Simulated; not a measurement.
# Thickness series of a ZrC/BP/Hf junction

Wanted: T(E), the conductance and its decay constant for ZrC/BP/Hf. The lower electrode is ZrC rock salt(111), the upper one Hf hcp(0001); the barrier is BP zinc blende(111) (whole bilayers). In the first transport cell, after relaxation, the nearest pair of electrode and barrier is Zr–P at 3.03 Å, at a slant, at the lower face and Hf–B at 2.56 Å, at a slant, at the upper one. All share a net of side 3.33 Å, which strains the lower electrode by +0.0 %, the upper one by +4.1 % and the barrier by +3.5 %, against typed lattice constants near PBE's. The first steps treat the bulk electrodes alone.

Program: an electronic-structure code. Level of theory: PBE DFT, plane waves, PAW files, in the first sound run; inputs show where later runs differ. Results are calculated unless marked as measured.

Report form: the programs' logs are mostly left out.

### 1. Set-up

The structure is cubic, space group Fm-3m (No. 225). Conventional cell: a = 4.710 Å, b = 4.710 Å, c = 4.710 Å, α = 90.00°, β = 90.00°, γ = 90.00°. Zr has 6 C at 2.35 Å nearest. C has 6 Zr at 2.35 Å nearest. Farther neighbours are not listed.

### 2. The strained electrode, 6 atoms, electrode ZrC rock salt(111)

The electrode is held to the junction's net and relaxed along the normal; its spacing is used for the ideal lead layers.

Contents of input.yaml:

```yaml
crystal:
  lattice:
    - [3.33, 0.0, 0.0]
    - [-1.665, 2.8838645946, 0.0]
    - [0.0, 0.0, 8.1587702258]
  atoms:
    - { symbol: Zr, position: [0.0, 0.0, 0.0] }
    - { symbol: C, position: [0.3333333333, 0.6666666667, 0.1666666667] }
    - { symbol: Zr, position: [0.6666666667, 0.3333333333, 0.3333333333] }
    - { symbol: C, position: [0.0, 0.0, 0.5] }
    - { symbol: Zr, position: [0.3333333333, 0.6666666667, 0.6666666667] }
    - { symbol: C, position: [0.6666666667, 0.3333333333, 0.8333333333] }
kpoints:
  mp_grid: { grid: [12, 12, 4] }
scf:
  occupations: { method: fermi_dirac, width: 0.1 }
  max_iter: 150
hamiltonian:
  xc: pbe
relax:
  f_tol: 0.01
  max_steps: 40
  cell: { fix: [a, b, angles] }
```

On the command line:

```sh
$ dft run input.yaml --threads 4 --pin off --max-ram 10240MiB --backend cpu --events-out ev --progress --plain --runs-dir out
```

Run time: 7.5 s. Hardware: 4 threads of Arm Neoverse V1, shared host; peak memory 0.47 GiB.

Little changed from the start: no atom moved by 0.005 Å and no cell edge by 0.1 %.

This step gave:

```
free energy  : -13309.5018 eV
Fermi energy : 14.79 eV
pressure     : -0.03039 GPa
```

### 3. The strained electrode, 2 atoms, electrode Hf hcp(0001)

System of this step: Hf. Symmetry: P6_3/mmc, No. 194, hexagonal system. The conventional cell has a = 3.330 Å, b = 3.330 Å, c = 4.906 Å, α = 90.00°, β = 90.00°, γ = 120.00°. Nearest to Hf lie 12 Hf at 3.12 to 3.33 Å.

input.yaml, the sections that differ from step 2:

```yaml
crystal:
  lattice:
    - [3.33, 0.0, 0.0]
    - [-1.665, 2.8838645946, 0.0]
    - [0.0, 0.0, 4.906390625]
  atoms:
    - { symbol: Hf, position: [0.0, 0.0, 0.0] }
    - { symbol: Hf, position: [0.3333333333, 0.6666666667, 0.5] }
kpoints:
  mp_grid: { grid: [12, 12, 6] }
# scf, hamiltonian, relax: as in step 2
```

Run time: 5 s. Hardware: 4 threads; peak memory 0.41 GiB; 18 s of CPU time.

Step by step:

```tsv
step	energy less that of the first step (eV)	largest force component (eV/Å)	pressure (GPa)	volume (Å³)
1	0.0000	0.0000	-3.93	47.12
2	-0.0005	0.0000	-5.08	47.67
3	-0.0011	0.0000	-4.62	47.44
4*	-0.0012	0.0000	-4.62	47.44
```

Relaxation steps marked * repeat the geometry before them on a plane-wave basis chosen anew for their cell, so energy and pressure can jump there.

The run keeps the 24 symmetry operations that it works with, so distortions that break them were not tested.

```tsv
conventional cell, symmetrised	before	after	change
a (Å)	3.330	3.330	-0.0 %
b (Å)	3.330	3.330	-0.0 %
c (Å)	4.906	4.940	+0.7 %
volume (Å³/atom)	23.56	23.72	+0.7 %
```

The relaxed structure:

```xyz
2
Lattice="3.3300 0.0000 0.0000 -1.6650 2.8839 0.0000 0.0000 0.0000 4.9401" Properties=species:S:1:pos:R:3 pbc="T T T"
Hf    0.0000    0.0000    0.0000
Hf    0.0000    1.9226    2.4700
```

Numbers from this step:

- free energy: -31442.6696 eV
- Fermi energy: 18.66 eV
- pressure: -4.615 GPa

The cell grew by 0.7 % in volume.

### 4. Relaxing the interfaces

System of this step: ZrC/BP/Hf. The cell holds 14 atoms: 2 C, 2 Zr, 3 P, 3 B and 4 Hf. Cell: a = 3.330 Å, b = 3.330 Å, c = 37.145 Å, α = 90.0°, β = 90.0°, γ = 120.0°. Vacuum lies along c.

The starting distances are typed guesses, too rough for a quantity that is exponential in distance. A short slab in vacuum serves: only the barrier and the layers next to it are taken over, and later cells can add or drop layers in the barrier's middle. The dipole correction removes the field that unlike faces would set up across the vacuum.

Contents of input.yaml:

```yaml
crystal:
  lattice:
    - [3.33, 0.0, 0.0]
    - [-1.665, 2.8838645946, 0.0]
    - [0.0, 0.0, 37.1448050766]
  atoms:
    - { symbol: C, position: [0.0, 0.0, 0.2153733203] }
    - { symbol: Zr, position: [0.33333333, 0.66666667, 0.2519812668] }
    - { symbol: C, position: [0.66666667, 0.33333333, 0.2885892133] }
    - { symbol: Zr, position: [0.0, 0.0, 0.3251971598] }
    - { symbol: P, position: [0.33333333, 0.66666667, 0.3825636842] }
    - { symbol: B, position: [0.66666667, 0.33333333, 0.3998107178] }
    - { symbol: P, position: [0.66666667, 0.33333333, 0.4515518186] }
    - { symbol: B, position: [0.0, 0.0, 0.4687988521] }
    - { symbol: P, position: [0.0, 0.0, 0.5205399529] }
    - { symbol: B, position: [0.33333333, 0.66666667, 0.5377869865] }
    - { symbol: Hf, position: [0.66666667, 0.33333333, 0.5864943723] }
    - { symbol: Hf, position: [0.33333333, 0.66666667, 0.6525384748] }
    - { symbol: Hf, position: [0.66666667, 0.33333333, 0.7185825773] }
    - { symbol: Hf, position: [0.33333333, 0.66666667, 0.7846266797] }
kpoints:
  mp_grid: { grid: [8, 8, 1] }
scf:
  occupations: { method: fermi_dirac, width: 0.1 }
  max_iter: 150
hamiltonian:
  xc: pbe
efield:
  axis: 3
  dipole_correction: true
relax:
  f_tol: 0.04
  max_steps: 60
output:
  forces: true
```

Run time: 51 s. Hardware: 4 threads; peak memory 1.1 GiB; 3.3 min of CPU time.

Step by step:

```tsv
step	energy less that of the first step (eV)	largest force component (eV/Å)
1	0.0000	1.6822
2	-0.6029	1.9158
3	-0.9018	1.0337
4	-0.9610	0.2511
5	-0.9700	0.1154
6	-0.9725	0.0197
```

The run keeps the 6 symmetry operations that it works with, so distortions that break them were not tested.

The atoms that moved most (Å):

```tsv
atom	dx	dy	dz	length
C1	0.000	0.000	0.286	0.286
Zr4	0.000	0.000	-0.238	0.238
Zr2	0.000	0.000	-0.230	0.230
C3	0.000	0.000	0.136	0.136
P9	0.000	0.000	0.111	0.111
Hf14	0.000	0.000	-0.093	0.093
Hf11	0.000	0.000	-0.086	0.086
P7	0.000	0.000	0.071	0.071
```

This step gave:

```
free energy  : -74489.8393 eV
Fermi energy : 7.137 eV
```

The largest force component on a free atom ends at 0.020 eV/Å. At one or more of this run's solves the program warned of density in the dipole ramp over its bound, where dipole, forces and levels can be off.

### 5. T(E) of the junction

This step: PBE DFT, plane waves, PAW files; ballistic transmission by layer matching between semi-infinite leads.

System of this step: ZrC/BP/Hf. The cell holds 32 atoms: 8 Zr, 7 C, 3 P, 3 B and 11 Hf. Cell: a = 3.330 Å, b = 3.330 Å, c = 67.229 Å, α = 90.0°, β = 90.0°, γ = 120.0°. Regions: left electrode, 15 atoms (8 Zr and 7 C); barrier, 6 atoms (3 P and 3 B); right electrode, 11 atoms (11 Hf). Vacuum lies along c.

The relaxed core is set between ideal electrode layers (this cell holds 6 atomic planes between the electrodes; where that differs from the relaxed slab, whole periods were copied in or cut out without a new relaxation), which the solver continues as semi-infinite leads. A wide energy window on a coarse mesh (12×12) shows where the Fermi level lies against the barrier's bands; the projected density of states shows how far the metals' states reach in.

Contents of input.yaml:

```yaml
crystal:
  lattice:
    - [3.33, 0.0, 0.0]
    - [-1.665, 2.8838645946, 0.0]
    - [0.0, 0.0, 67.2292659335]
  atoms:
    - { symbol: Zr, position: [0.33333333, 0.66666667, 0.1041213213] }
    - { symbol: C, position: [0.66666667, 0.33333333, 0.1243404582] }
    - { symbol: Zr, position: [0.0, 0.0, 0.1445595951] }
    - { symbol: C, position: [0.33333333, 0.66666667, 0.1647787321] }
    - { symbol: Zr, position: [0.66666667, 0.33333333, 0.184997869] }
    - { symbol: C, position: [0.0, 0.0, 0.2052170059] }
    - { symbol: Zr, position: [0.33333333, 0.66666667, 0.2254361428] }
    - { symbol: C, position: [0.66666667, 0.33333333, 0.2456552797] }
[... 20 atom lines left out ...]
    - { symbol: Hf, position: [0.33333333, 0.66666667, 0.7856573323] }
    - { symbol: Hf, position: [0.66666667, 0.33333333, 0.8223977811] }
    - { symbol: Hf, position: [0.33333333, 0.66666667, 0.8591382299] }
    - { symbol: Hf, position: [0.66666667, 0.33333333, 0.8958786787] }
kpoints:
  mp_grid: { grid: [12, 12, 1] }
scf:
  occupations: { method: fermi_dirac, width: 0.1 }
  max_iter: 150
hamiltonian:
  xc: pbe
output:
  transmission:
    kmesh: [12, 12]
    e_range: [-3, 3]
    de: 0.1
    leads: [[6, 8], [26, 28]]
  dos: { projected: true, e_range: [-6, 5], de: 0.05 }
  write_potential: true
  write_density: true
  volumetric_format: npy
  elf: true
```

The job ended after 5.4 min (4 threads; peak memory 5.6 GiB; 21 min of CPU time).

This step gave:

| Property | Result |
| --- | --- |
| free energy | -210908.6041 eV |
| Fermi energy | 12.69 eV |
| level to which the leads are filled | 0 eV from the Fermi level |
| transmission at the Fermi level (a spin, zone mean) | 4.15e-4 |
| channels of the lower lead | 0.3333 |
| channels of the upper lead | 0.7778 |
| potential step in the lower lead | 8 meV |
| potential step in the upper lead | 3.2 meV |

One spin. Table of transmission, zone mean by energy, zero at the Fermi level:

```tsv
energy (eV)	transmission, zone mean
-3.00	0.0842
-2.80	0.122
-2.60	0.197
-2.40	0.126
-2.30	0.187
-2.20	0.147
-2.00	0.0478
-1.80	0.00129
-1.60	0.00460
-1.30	0.00773
-1.10	0.00518
-0.90	0.00440
-0.70	0.00399
-0.50	6.9e-4
-0.30	1.1e-4
-0.10	3.3e-4
0.00	4.1e-4
0.10	1.7e-4
0.30	2.0e-4
0.50	0.0651
0.70	0.0440
0.90	0.108
1.00	0.113
1.10	0.0761
1.30	0.0486
1.50	0.123
1.60	0.0712
1.80	0.135
2.00	0.202
2.20	0.255
2.40	0.336
2.60	0.247
2.80	0.191
3.00	0.316
```

One spin. The open channels, zone mean by energy, zero at the Fermi level:

```tsv
energy (eV)	lower lead	upper lead
-3.00	0.903	0.896
-2.70	1.04	0.771
-2.40	1.92	0.833
-2.10	2.29	0.458
-1.90	1.94	0.354
-1.60	1.58	0.618
-1.30	1.42	1.15
-1.00	1.08	1.58
-0.70	0.833	1.33
-0.40	0.583	0.333
-0.10	0.292	0.611
0.00	0.333	0.778
0.10	0.25	0.694
0.40	0.458	0.896
0.70	0.542	1.15
1.00	0.771	1.47
1.30	0.958	0.938
1.60	1.12	1.23
1.90	1.29	1.10
2.10	1.29	0.993
2.40	1.46	1.09
2.70	1.62	0.924
3.00	1.81	1.09
```

Transmission over k1 and k2. At 0.0000 eV from the Fermi level.

Values in units of 1e-3, 12 rows by 12 columns:
```
0.0 0.0 0.0 0.0 0.0 0.0 0.0 0.0 0.0 0.0 0.0 0.0
0.0 0.0 0.0 0.0 0.0 0.0 0.0 0.0 0.0 0.0 0.0 0.0
0.0 0.0 0.0 0.0 0.0 0.0 0.0 0.0 0.0 0.0 0.0 0.0
0.0 0.0 0.0 0.0 0.0 0.0 0.0 0.0 0.0 0.0 0.0 0.0
0.0 0.0 0.0 0.0 0.0 9.9 9.9 0.0 0.0 0.0 0.0 0.0
0.0 0.0 0.0 0.0 0.0 9.9 0.0 9.9 0.0 0.0 0.0 0.0
0.0 0.0 0.0 0.0 0.0 0.0 9.9 9.9 0.0 0.0 0.0 0.0
0.0 0.0 0.0 0.0 0.0 0.0 0.0 0.0 0.0 0.0 0.0 0.0
0.0 0.0 0.0 0.0 0.0 0.0 0.0 0.0 0.0 0.0 0.0 0.0
0.0 0.0 0.0 0.0 0.0 0.0 0.0 0.0 0.0 0.0 0.0 0.0
0.0 0.0 0.0 0.0 0.0 0.0 0.0 0.0 0.0 0.0 0.0 0.0
0.0 0.0 0.0 0.0 0.0 0.0 0.0 0.0 0.0 0.0 0.0 0.0
```
Columns: k1 (b1) from -0.5 to 0.417; rows upwards: k2 (b2) from -0.5 to 0.417.

Open channels of the lower lead over k1 and k2. At 0.0000 eV from the Fermi level.

Ten even steps from '_' (0.00) to '@' (3.00):
```
__**________**__________
____--______--__________
______--____--__________
________________________
__________@@@@__________
--**----__@@@@@@__----**
____________@@@@________
________________________
____________--____--____
____________--______--__
____________**________**
--__________--__________
```
Columns: k1 (b1) from -0.5 to 0.417; rows upwards: k2 (b2) from -0.5 to 0.417.

Open channels of the upper lead over k1 and k2. At 0.0000 eV from the Fermi level.

Values, 12 rows by 12 columns:
```
0.00 0.00 0.00 0.00 0.00 0.00 0.00 0.00 2.00 2.00 2.00 2.00
2.00 0.00 0.00 0.00 0.00 0.00 0.00 0.00 2.00 2.00 2.00 2.00
2.00 0.00 0.00 0.00 0.00 0.00 0.00 0.00 0.00 2.00 2.00 2.00
2.00 0.00 0.00 0.00 2.00 2.00 2.00 0.00 0.00 0.00 2.00 2.00
0.00 0.00 0.00 0.00 2.00 2.00 2.00 2.00 0.00 0.00 0.00 0.00
0.00 0.00 0.00 0.00 2.00 2.00 0.00 2.00 2.00 0.00 0.00 0.00
0.00 0.00 0.00 0.00 0.00 2.00 2.00 2.00 2.00 0.00 0.00 0.00
2.00 2.00 2.00 0.00 0.00 0.00 2.00 2.00 2.00 0.00 0.00 0.00
2.00 2.00 2.00 2.00 0.00 0.00 0.00 0.00 0.00 0.00 0.00 0.00
2.00 2.00 2.00 2.00 2.00 0.00 0.00 0.00 0.00 0.00 0.00 0.00
0.00 2.00 2.00 2.00 2.00 0.00 0.00 0.00 0.00 0.00 0.00 0.00
0.00 0.00 2.00 2.00 2.00 0.00 0.00 0.00 2.00 2.00 2.00 0.00
```
Columns: k1 (b1) from -0.5 to 0.417; rows upwards: k2 (b2) from -0.5 to 0.417.

Projected DOS an atom over height of the atomic layer and energy from the Fermi level. Layers: Zr C Zr C Zr C Zr C Zr C Zr C Zr C Zr P B P B P B Hf Hf Hf Hf Hf Hf Hf Hf Hf Hf Hf; projections on atoms miss part of the total, and the computed bands can run out at the top of the range; a column is the mean of 2 neighbouring layers, the last of those left over.

Values in states/eV, 22 rows by 16 columns, each cell a mean:
```
0.09 0.21 0.13 0.14 0.11 0.16 0.14 0.09 0.05 0.06 0.17 0.18 0.15 0.14 0.18 0.15
0.37 0.48 0.41 0.38 0.39 0.39 0.42 0.29 0.13 0.14 0.28 0.30 0.25 0.30 0.25 0.33
0.81 0.51 0.41 0.39 0.37 0.40 0.58 0.58 0.23 0.22 0.41 0.37 0.32 0.33 0.29 0.39
0.57 0.54 0.34 0.37 0.42 0.41 0.45 0.50 0.31 0.33 0.57 0.55 0.50 0.46 0.47 0.91
0.64 0.41 0.43 0.45 0.43 0.45 0.38 0.61 0.44 0.47 0.62 0.61 0.54 0.53 0.56 0.92
1.17 0.30 0.40 0.38 0.32 0.44 0.28 0.63 0.40 0.39 0.56 0.66 0.65 0.65 0.74 1.20
0.64 0.24 0.33 0.31 0.33 0.32 0.21 0.55 0.30 0.37 0.61 0.99 1.12 1.15 1.10 0.94
0.44 0.22 0.29 0.26 0.26 0.21 0.20 0.49 0.18 0.22 0.64 1.55 1.66 1.62 1.66 1.80
0.28 0.15 0.16 0.20 0.20 0.18 0.37 0.81 0.20 0.18 0.74 1.74 1.65 1.69 1.64 1.57
1.36 0.25 0.15 0.13 0.14 0.16 0.19 0.44 0.10 0.13 0.71 1.27 1.30 1.28 1.25 1.36
1.21 0.36 0.27 0.26 0.26 0.27 0.26 0.44 0.06 0.09 0.78 0.69 0.65 0.63 0.68 1.31
0.18 0.22 0.19 0.19 0.24 0.18 0.09 0.05 0.02 0.07 0.60 1.20 1.36 1.36 1.40 1.34
0.25 0.40 0.46 0.50 0.46 0.41 0.18 0.10 0.03 0.05 0.50 1.37 1.16 1.23 1.18 1.30
0.50 0.74 0.90 0.86 0.80 0.85 0.38 0.33 0.18 0.10 0.34 0.97 1.02 0.96 0.96 0.61
1.13 1.79 1.99 2.04 2.15 2.08 0.91 0.54 0.24 0.17 0.30 0.75 0.85 0.83 0.85 0.87
1.34 0.91 0.71 0.64 0.59 0.71 1.08 0.78 0.38 0.29 0.62 0.70 0.64 0.65 0.63 0.65
0.75 0.55 0.47 0.52 0.48 0.49 1.23 0.83 0.43 0.38 0.61 0.71 0.73 0.73 0.74 0.59
0.53 0.38 0.47 0.46 0.51 0.40 0.70 0.65 0.40 0.33 0.36 0.40 0.40 0.41 0.39 0.35
0.43 0.43 0.30 0.34 0.31 0.30 0.60 0.63 0.57 0.40 0.27 0.27 0.30 0.29 0.29 0.24
0.13 0.18 0.16 0.12 0.10 0.18 0.35 0.48 0.54 0.52 0.32 0.21 0.22 0.20 0.23 0.20
0.00 0.01 0.01 0.02 0.03 0.08 0.19 0.40 0.49 0.59 0.36 0.17 0.16 0.18 0.15 0.14
0.00 0.00 0.00 0.00 0.00 0.00 0.02 0.25 0.45 0.50 0.27 0.12 0.12 0.12 0.12 0.11
```
Columns: height of the atomic layer (Å) from 7.68 to 59.0 (not evenly spaced); rows upwards: energy from the Fermi level (eV) from -6 to 5.

Valence density in the ca plane at fractional y = 0.333, with atoms of C and Zr and B and P and Hf within 0.2 Å of it. It is the smooth field of the valence electrons, not physical close to the nuclei.

Ten steps, logarithmic in the rise over the least value, from '0' (0 e/Å³) to '9' (27 e/Å³), each cell a mean:
```
33311100011222110000112211112221000111112443
55531000012333210000012222222221000000025886
55541000012344310000012122220121000000037998
55541000012343210000012222221121000000036997
44421000011233210000112221122221000000014664
22211111111121111000111110011211000111111221
10111111221111221001111100001111001222110000
00011112221111221101111100000111011222110000
11111111111111111000111100001111001122111111
```
Columns run along c (16.0 Å, from fractional 0.30 to 0.54 of the cell), rows up along a (3.3 Å). Atoms in or near the plane, at fractional coordinates: Zr at (0.31, 0.67), C at (0.37, 0.67), B at (0.43, 0.67), P at (0.46, 0.67), Hf at (0.53, 0.67).

ELF in the ca plane at fractional y = 0.333, with atoms of C and Zr and B and P and Hf within 0.2 Å of it. It is the smooth field of the valence electrons, not physical close to the nuclei.

Values, 5 rows by 16 columns, each cell a mean:
```
0.63 0.31 0.25 0.32 0.70 0.43 0.13 0.45 0.60 0.64 0.64 0.50 0.17 0.33 0.30 0.58
0.50 0.40 0.20 0.54 0.40 0.69 0.16 0.28 0.18 0.85 0.14 0.43 0.05 0.10 0.49 0.81
0.65 0.31 0.24 0.33 0.70 0.44 0.14 0.45 0.59 0.66 0.62 0.50 0.16 0.32 0.31 0.60
0.19 0.53 0.34 0.23 0.28 0.25 0.22 0.60 0.58 0.18 0.56 0.41 0.50 0.77 0.36 0.22
0.18 0.54 0.34 0.22 0.26 0.28 0.23 0.60 0.57 0.16 0.55 0.40 0.51 0.78 0.37 0.22
```
Columns run along c (16.0 Å, from fractional 0.30 to 0.54 of the cell), rows up along a (3.3 Å). Atoms in or near the plane, at fractional coordinates: Zr at (0.31, 0.67), C at (0.37, 0.67), B at (0.43, 0.67), P at (0.46, 0.67), Hf at (0.53, 0.67).

Electrostatic potential energy in the ca plane at fractional y = 0.333, with atoms of C and Zr and B and P and Hf within 0.2 Å of it. With pseudopotentials it is smooth inside the atoms' cores, unlike the true potential.

Ten even steps from '0' (-41 eV) to '9' (17 eV), each cell a mean:
```
99999999999999999988888888888998754578999888
99999999999999999999984258999998500048999999
99999999999999999999960028999997300027999998
99999999999999999999971038999997400037999998
99999999999999999988987678999998631368999999
99999999999999999887889998888999876789998888
99999999999999999876789988777899998999988777
99999999999999999876789987667899999999987667
99999999999999999877789998778899988899998778
```
Columns run along c (16.0 Å, from fractional 0.00 to 0.24 of the cell; values clipped at the 3rd and 97th percentile), rows up along a (3.3 Å). Atoms in or near the plane, at fractional coordinates: C at (0.12, 0.67), Zr at (0.18, 0.67).

At the Fermi level the transmission is 4.1e-4, as a zone mean for one spin on this coarse mesh. At the Fermi level the layers of this cell's barrier hold from 0.041 to 0.20 states an eV and atom. In the worse lead the potential repeats within 8 meV, which the program lets pass.

(Continued in part 2 of 3.)

[Logs are printed without paths, hosts, clocks, repeated set-up lines and the standing remarks that a program may print on its own settings, such as how far it seeks lower states.]

[Hosts, paths, dates, database ids (printed as entryN), source tags and the programs' standing remarks are cut or masked in the printed files.]
